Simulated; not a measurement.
Rb₂Te: computed DOS

```yaml
crystal:
  lattice:
    - [0.00000, 4.30010, 4.30010]
    - [4.30010, 0.00000, 4.30010]
    - [4.30010, 4.30010, 0.00000]
  atoms:
    - { symbol: Te, position: [0.00000, 0.00000, 0.00000] }
    - { symbol: Rb, position: [0.25000, 0.25000, 0.25000] }
    - { symbol: Rb, position: [0.75000, 0.75000, 0.75000] }
```

The structure comes from a relaxation in the same program, started in the fluorite type, and has space group Fm-3m. Whether it is a known phase or the ground state wasn't checked.

No spin–orbit coupling, which matters for the heavy atoms here.

Computed with DFT, PBE, all-electron LAPW, scalar-relativistic.

Numerical set-up: a Γ-centred 8×8×8 k mesh, Fermi–Dirac smearing of 0.03 eV, basis error target 1 meV/atom, no spin polarisation.

States per eV and cell, averaged over 0.4 eV, from -1.0 to 3.6 eV, with energies (bin centres) from the valence-band top; empty bins are left out. The partial columns, the largest 4 alone, are projections on Löwdin-orthogonalised atomic shells (those that the program's projection atoms carry: the occupied ones and, for some elements, an empty d or f shell; other empty shells have no column), summed over atoms of an element. Weights on diffuse s and p shells depend on that basis and aren't pure angular character.

| E (eV) | total | Te 5p | Rb 5s | Te 5s | Rb 4p |
| --- | --- | --- | --- | --- | --- |
| -0.9 | 0.07 | 0.05 | 0.02 | 0.00 | 0.00 |
| -0.5 | 5.20 | 4.04 | 0.99 | 0.03 | 0.04 |
| -0.1 | 9.74 | 9.15 | 0.24 | 0.00 | 0.10 |
| 1.9 | 0.02 | 0.00 | 0.01 | 0.00 | 0.00 |
| 2.3 | 0.15 | 0.01 | 0.10 | 0.02 | 0.00 |
| 2.7 | 0.31 | 0.04 | 0.21 | 0.04 | 0.00 |
| 3.1 | 2.07 | 0.15 | 0.55 | 0.07 | 0.01 |
| 3.5 | 2.43 | 0.20 | 0.86 | 0.06 | 0.01 |

Problem. Which of the resolved shells contributes most in the top eV of the valence band?

Solution. Te 5p, with 88 % of all states there; Rb 5s follows with 8 %.

The run behind this (3 atoms in its input) needed 23 s (wall time) on one thread (processor not recorded). The program was a development build.
